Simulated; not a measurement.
Level of theory: DFT PBE, scalar-relativistic, plane waves, PAW, and for the lanthanide a 4f-in-core norm-conserving potential. Settings: cutoff 630 eV, Γ-centred meshes spaced at most about 0.3 Å⁻¹, and about 0.25 Å⁻¹ or finer for metals (2π included), Gaussian smearing. No spin polarisation in the final relaxations.

These are static total energies at zero pressure.

Two relaxed structures of DyInRh:

A.

```xyz
3
Lattice="4.6850 0.0000 0.0000 -2.3425 4.0573 0.0000 0.0000 0.0000 3.4152" Properties=species:S:1:pos:R:3 pbc="T T T"
Dy    0.0000    2.7049    0.0000
In    0.0000    0.0000    1.7076
Rh    2.3425    1.3524    1.7076
```

B.

```xyz
6
Lattice="4.2694 0.0000 0.0000 0.0000 4.2694 0.0000 0.0000 0.0000 7.2175" Properties=species:S:1:pos:R:3 pbc="T T T"
Dy    2.1347    0.0000    4.6277
Dy    0.0000    2.1347    2.5898
In    0.0000    0.0000    0.0000
In    2.1347    2.1347    0.0000
Rh    2.1347    0.0000    1.8392
Rh    0.0000    2.1347    5.3783
```

Problem. Which form is favoured at zero pressure, and by what margin per atom?

Solution. B is lower, by 51 meV/atom. A has space group P-6m2 (No. 187), 21.6 Å³/atom and no gap on its mesh; B has space group P4/nmm (No. 129), 21.9 Å³/atom and no gap. Counting all near atoms (those within 1.25 times the shortest distance at each site; a plus sign parts nearer from farther groups), A has Dy 14, In 3+6, Rh 3+6 and B has Dy 1+8, In 8+4, Rh 5+4. In A, around Dy lie 6 In at 3.20 Å, 6 Rh at 3.20 Å and 2 Dy at 3.42 Å; In is surrounded by 3 Rh at 2.70 Å, 6 Dy at 3.20 Å and 2 In at 3.42 Å; Rh has 3 In at 2.70 Å, 6 Dy at 3.20 Å and 2 Rh at 3.42 Å. In B, Dy is surrounded by 1 Rh at 2.79 Å, 4 Rh at 3.11 Å, 4 In at 3.36 Å and 4 Dy at 3.64 Å; In is surrounded by 4 Rh at 2.82 Å, 4 In at 3.02 Å and 4 Dy at 3.36 Å; Rh is surrounded by 1 Dy at 2.79 Å, 4 In at 2.82 Å and 4 Dy at 3.11 Å. Both come from invented guesses. A third cell relaxed alike, in P6_3/mmc, lies 24 meV/atom below the lower of the two. The part of the Crystallography Open Database at hand lists DyInRh in space group No. 189, which no cell shown has.

Cells relaxed within their symmetry can be saddle points.

The lanthanide is trivalent by construction, without f bands, f moments or other valences.

Time and hardware: 3 of the runs behind this (PBE cell relaxation; inputs of 3 to 6 atoms) took 8.2 to 16 min of wall time each, on one thread of Intel Xeon at 2.5 GHz (Skylake/Cascade Lake). Launch command: `dft run input.yaml --threads 1 --pin off --max-ram 2560MiB --backend cpu --events-out ev --progress --plain --runs-dir out`. The hosts were shared with other jobs. The program was a development build.
